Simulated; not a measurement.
Method: DFT PBE, scalar-relativistic, plane waves, PAW. All cells share a 420 eV cutoff and Γ-centred k meshes spaced about 0.3 Å⁻¹ or finer (0.25 for metals, 2π included). No spin polarisation in the final relaxations.

All energies are static (0 K, no zero-point motion). All come from trial cells, and lower structures may exist.

Problem. Order these relaxed structures of Si2P by energy, lowest first, with the energy over the lowest of them.
A.

Space group P-3m1 (No. 164). a = 3.476 Å, b = 3.476 Å, c = 4.502 Å, α = 90.00°, β = 90.00°, γ = 120.00°
| atom | site | symmetry | x | y | z |
| --- | --- | --- | --- | --- | --- |
| Si | 2d | 3m. | 0.6667 | 0.3333 | 0.8232 |
| P | 1b | -3m. | 0.0000 | 0.0000 | 0.5000 |

B.

Space group P-3m1 (No. 164). a = 3.641 Å, b = 3.641 Å, c = 11.713 Å, α = 90.00°, β = 90.00°, γ = 120.00°
| atom | site | symmetry | x | y | z |
| --- | --- | --- | --- | --- | --- |
| Si | 2d | 3m. | 0.3333 | 0.6667 | 0.2403 |
| Si | 2d | 3m. | 0.3333 | 0.6667 | 0.0383 |
| P | 2d | 3m. | 0.6667 | 0.3333 | 0.3240 |

Solution. B (0 meV/atom), A (243 meV/atom). Forms: B P-3m1; A anti-cadmium iodide type, P-3m1. Counting P atoms around Si (those within 1.25 times the shortest such distance or 1.15 times the sum of covalent radii; the shortest distance is added where it is long for a bond; a slash parts the counts of unlike sites): B has Si 3/4 from 4.0 Å; A has Si 3. B holds Si–Si nets (shortest 2.29 Å); in A the shortest Si–Si distance is 2.56 Å, near bonding range too.

No dispersion correction is applied, so the spacing and binding between layers, chains or molecules are poorly described (P-3m1 at 22.4 Å³/atom), and this can change margins and order among such cells. In P-3m1 at 15.7 Å³/atom an odd number of electrons in the primitive cell allows no gap without spin; a larger cell or a magnetic state could open one. A magnetic state wasn't ruled out in cells without spin, among them P-3m1 at 15.7 Å³/atom. Cells relaxed within their symmetry can be saddle points. Some types were kept out of the candidates beforehand, so the set may lack a known form.

Cost: 4 of the runs behind this (PBE cell relaxation; inputs of 3 to 6 atoms) needed 16 to 65 s of wall time each, on one thread of Intel Xeon Platinum 8488C (Sapphire Rapids). Launch command: `dft run input.yaml --threads 1 --pin off --max-ram 2560MiB --backend cpu --events-out ev --progress --plain --runs-dir out`. The hosts were shared, so the times are rough. The program was a development build.
